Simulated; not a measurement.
## Two states of NiO

```yaml
crystal:
  lattice:
    - [4.13406, 2.06703, 2.06703]
    - [2.06703, 4.13406, 2.06703]
    - [2.06703, 2.06703, 4.13406]
  atoms:
    - { symbol: Ni, position: [0.00000, 0.00000, 0.00000] }
    - { symbol: Ni, position: [0.50000, 0.50000, 0.50000] }
    - { symbol: O, position: [0.25000, 0.25000, 0.25000] }
    - { symbol: O, position: [0.75000, 0.75000, 0.75000] }
```

Method: PBE, with U_eff = 4.7 eV on Ni d (all-electron-ortho-atomic projectors); PAW, plane waves to 420 eV, 7×7×7 Γ-centred mesh, fermi-dirac occupations (width 0.03 eV), atoms fixed.

State A: Ni1 up, Ni2 up (collinear spin). State B: Ni1 up, Ni2 down (collinear spin).

**Question.** Which state is lower, and how do they differ?

**Answer.** State B is lower by 70.7 meV an atom at zero smearing.

| state | free energy (meV/atom) | largest moment in a small sphere (μB) | net moment (μB/cell) | gap on mesh (eV) | pressure (GPa) | largest force (eV/Å) |
| --- | --- | --- | --- | --- | --- | --- |
| A | 70.7 | 1.68 | 4.00 | 1.45 | 19.8 | 0.00 |
| B | 0.0 | 1.61 | 0.00 | 3.10 | 16.1 | 0.00 |

Origin: a known structure type with other elements, at an estimated volume, so it need not be a known compound. Caveats: atoms or cell far from equilibrium; gaps of Fe, Co and Ni magnets come out low on these datasets; an odd or shifted mesh can miss the band edges, so this level's true gap may be smaller.

Cost: of two timed runs behind this (inputs of 4 atoms), the shorter took 33 s of wall time and the longer 37 s, on one thread (processor not recorded). The program was a development build.
